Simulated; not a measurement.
Two states of TiGaFe$_{2}$

```
Ga Ti Fe
1.0
     4.04307    0.00000    0.00000
     2.13736    3.55992    0.00000
     0.00000    0.00000   17.52425
Ga Ti Fe
2 2 4
Direct
  0.21846 0.21529 0.11996
  0.56413 0.53287 0.31724
  0.53670 0.53416 0.02662
  0.90475 0.87046 0.21639
  0.56128 0.52770 0.16525
  0.92857 0.85624 0.36629
  0.88062 0.90094 0.06853
  0.24715 0.17633 0.26843
```

Method: r2SCAN; PAW, plane waves to 500 eV, 5×5×1 (shifted by 0, 0.5, 0 steps) mesh, fermi-dirac occupations (width 0.1 eV), atoms fixed.

State A: Ti3 down, Fe5 up, Fe6 down, Fe7 up, Fe8 down (collinear spin). State B: Ti3 down, Ti4 down, Fe5 up, Fe6 up, Fe7 up, Fe8 up (collinear spin).

Task: Compare the two self-consistent states.

Result: State B is lower by 11.0 meV an atom at zero smearing; in free energy at this smearing B lies -13.1 meV an atom from A.

```json
{"state": "A", "free energy (meV/atom)": "13.1", "largest moment in a small sphere (μB)": "2.93", "net moment (μB/cell)": "3.28", "gap on mesh (eV)": "metal", "pressure (GPa)": "-0.2", "largest force (eV/Å)": "1.37"}
{"state": "B", "free energy (meV/atom)": "0.0", "largest moment in a small sphere (μB)": "2.91", "net moment (μB/cell)": "6.58", "gap on mesh (eV)": "metal", "pressure (GPa)": "1.0", "largest force (eV/Å)": "1.36"}
```

Origin: a slab in vacuum, so it need not be a known compound. Caveats: the exchange-correlation potential is rough where the density is thin; the k mesh is coarse if the cell is a metal; stress is the mean over slab and vacuum.

Run times: of two timed runs behind this (inputs of 8 atoms), the shorter needed 2.9 min of wall time and the longer 3.2 min, on 2 threads (processor not recorded). The program was a development build.
